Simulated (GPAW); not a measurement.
Crystal: CuO.

```
CELL_PARAMETERS angstrom
3.42205 0.00000 0.00000
0.00000 3.42205 0.00000
0.00000 0.00000 4.26046
ATOMIC_POSITIONS crystal
Cu 0.00000 0.50000 0.00000
Cu 0.50000 0.00000 0.50000
O 0.00000 0.00000 0.25000
O 0.00000 0.00000 0.75000
```

Measurements of this composition are mostly on another form, of space group No. 15.

Base run:

- Program: GPAW 26.7.0
- Functional: LDA
- Potentials or basis: the program's PAW data sets (release 1.2.1) made for this functional
- Cutoff: 800 eV
- Basis: pw
- k mesh: 6 × 6 × 5
- Occupations: fermi-dirac, width 0.05 eV
- Spin: no spin polarisation

Its results: pressure -13.2 GPa.

Question: The run is repeated on the same cell with these changes: functional from LDA to revPBE. What comes out?

Answer: Pressure 1.8 GPa.

revPBE binds less tightly than LDA, so the same cell stands under more pressure.

Caveats: with this Cu data set, volumes or pressures lay over 1.5 % or 2 GPa off other programs in two to four cells of ten; the run has no spin polarisation.

Wall time of the runs with 4 atoms in the input: revPBE band structure, 3.4 min; LDA band structure, 4.1 min. They ran on one thread of Intel Xeon Platinum 8259CL (Skylake/Cascade Lake). The times give a sense of scale, and aren't a controlled comparison. The hosts were shared with other jobs.
